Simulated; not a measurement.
**LaHg2 single point**

input.yaml

```yaml
crystal:
  lattice:
    - [2.4409641, 4.47970279, -0.09189123]
    - [-2.39299814, 4.45200973, 0.07766644]
    - [-0.12448373, -0.00602925, 3.69968965]
  atoms:
    - { symbol: La, position: [0.06118, 0.976323, 0.994114] }
    - { symbol: Hg, position: [0.235992, 0.338369, 0.404198] }
    - { symbol: Hg, position: [0.685621, 0.617025, 0.516681] }
kpoints:
  mp_grid: { grid: [4, 4, 5], shift: [0.5, 0.5, 0.5] }
magnetization:
  noncollinear: true
  spin_orbit: true
scf:
  occupations: { method: gaussian, width: 0.0388 }
  lower_state_search: "off"
  max_iter: 200
hamiltonian:
  pseudopotentials: { kind: paw_fr }
  xc: pbesol
basis:
  ecutwfc: 420
  fft_grid_basis: typed
output:
  forces: true
  stress: true
  eigenvalues: true
  bader: true
  populations: true
  elf: true
  write_potential: true
  volumetric_format: npy
  dos:
    e_range: [-12, 8]
    de: 0.05
    projected: { site_lists: { Hg: [Hg], La: [La] } }
    method: { smearing: { sigma: 0.1, scheme: gaussian } }
checkpoint:
  read: saved_state
```

The saved state is an earlier solution for the same cell, perhaps on another mesh. The state carries no moments; the state need not be the lowest.

Excerpt of what it printed:

```
La: projections on atomic orbitals take those of the free atom [Kr 4d10] 4f0 5s2 5p6 5d1 6s2, of charge +0.00 (hamiltonian.pseudopotentials.projection_atoms); the dataset's partial waves leave at most 8.5e-6 of an orbital's norm unspanned inside its sphere
Pseudopotentials: kind: paw_fr
Pseudopotential: La, paw_fr, valence charge 11, recommended cutoff 420 eV (normal), La.paw#standard-fr
Pseudopotential: Hg, paw_fr, valence charge 20, recommended cutoff 420 eV (normal), Hg.paw#standard-fr
Functional definition: PBEsol
  exchange = pbesol_x
  correlation = pbesol_c
Crystal: 3 atoms, lattice volume = 79.771 Å³
Basis set: ecut = 420 eV, 1565 PW (Γ), exchange–correlation on 72×72×50 points (8 copies of the dense FFT grid, shifted against one another)
Bands: 62, of which v1, the nominal top of the filled ones, is band 51 counted from 1 (50 counted from 0)
Symmetry: 1 space group operations + 1 with time reversal
Magnetic group: BNS 1.2 (UNI 2), of the structure as read, at distance tolerance 4.3e-5 Å
k-points: 40 of 80 (time reversal used)
Initial density: read from a saved state, or passed on in memory by an earlier SCF of this step, an earlier step, the calling program or the single point that the run made first
Functional: x = pbesol(κ = 0.804, μ = 0.1235), c = pbesol(β = 0.046)
SCF iter   1: F=—  Δρ=2.70e-3  dr2=1.43e-3  dr2_m=0.00e0 (ungated)  |M|=0.00e0 ∫|m|=0.00e0 μB
SCF iter   2: F=—  Δρ=1.92e-3  dr2=7.24e-4  dr2_m=0.00e0 (ungated)  |M|=0.00e0 ∫|m|=0.00e0 μB
SCF iter   3: F=—  Δρ=1.58e-4  dr2=1.61e-5  dr2_m=0.00e0 (ungated)  |M|=0.00e0 ∫|m|=0.00e0 μB
SCF iter   4: F=—  Δρ=4.02e-5  dr2=1.95e-6  dr2_m=0.00e0 (ungated)  |M|=0.00e0 ∫|m|=0.00e0 μB
SCF iter   5: F=—  Δρ=1.44e-5  dr2=2.26e-7  dr2_m=0.00e0 (ungated)  |M|=0.00e0 ∫|m|=0.00e0 μB
SCF iter   6: F=-33582.7497 eV  Δρ=3.23e-6  dr2=1.31e-8  dr2_m=0.00e0 (ungated)  |M|=0.00e0 ∫|m|=0.00e0 μB
Magnetization: |M| = 0.0000 μB,  M = (+0.0000, +0.0000, +0.0000) μB
Absolute magnetization: 0.0000 μB (∫|m|)
  site 0: m = (+0.0000, +0.0000, +0.0000) μB, |m| = 0.0000 μB  (R = 1.19 Å)
  site 1: m = (+0.0000, +0.0000, +0.0000) μB, |m| = 0.0000 μB  (R = 1.00 Å)
  site 2: m = (+0.0000, +0.0000, +0.0000) μB, |m| = 0.0000 μB  (R = 1.00 Å)
Free energy (F): -33582.7497 eV
Harris-Foulkes:  -33582.7497 eV  (|F-HF|=4.48e-9)
Internal energy: -33582.7450 eV  (E = F + TS)
E sigma→0 (E₀):  -33582.7473 eV
Entropy (-TS):   -0.0047 eV (-1.561 meV/atom)
Fermi energy:    14.2347 eV
--- Per-component energies (eV) ---
  E_band       = -859.5684
  E_kinetic    = 1406.0665
  E_local      = -6391.7576  (includes V_loc(G=0)·N_el)
  E_nonlocal   = 214.5980
  E_hartree    = 2762.0176
  E_xc         = -580.6202
  E_vxc        = -676.4919  (∫ρ·V_xc dr)
  E_paw        = -24991.2796  (= ΣΔE_a)
  E_vpaw       = -936.0216  (= ΣTr[D̂ρ^β])
  E_aug_tail   = 0.0017  (compensation charges beyond the density's cutoff)
  E_ewald      = -6002.6107
  E_core_change = 0.8393  (= ΣΔE_core)
  E_smearing   = -0.0047  (= −TS)
--- Forces (eV/Å), atoms counted from 1 ---
  atom   1  La    -0.0976    -1.5450    -0.6437
  atom   2  Hg     3.7295     3.2735     0.0728
  atom   3  Hg    -3.6319    -1.7286     0.5709
--- Stress (GPa, compression-positive) ---
       11.5219       4.7773      -2.1163
        4.7773       5.8605      -0.6852
       -2.1163      -0.6852       3.9098
  P = ⅓ Tr σ = 7.0974 GPa (70.974 kbar)
--- Löwdin populations: 3 sites ---
  site symbol       q [e]
     0     La     11.8667
     1     Hg     19.1539
     2     Hg     19.1802
  spilling = 0.0157 (of n_electrons = 51.0000)
--- Bader charges: 3 sites ---
  site symbol  charge [e]  shift [e]  m_x [muB]  m_y [muB]  m_z [muB]
     0     La      1.3624     0.0000     0.0000     0.0000     0.0000
     1     Hg     -0.6843     0.0000     0.0000     0.0000     0.0000
     2     Hg     -0.6780     0.0000     0.0000     0.0000     0.0000
```

Total energies depend on the potentials used, so only differences within one code and one set of settings carry meaning.

Origin: a known structure type with other elements, at an estimated volume, so it need not be a known compound. Caveats: the k mesh is coarse if the cell is a metal; atoms or cell far from equilibrium; f levels without a U or exact exchange are poorly placed.

Cost: the run behind this (3 atoms in its input) took 54 s (wall time) on 2 threads (processor not recorded). The program was a development build.
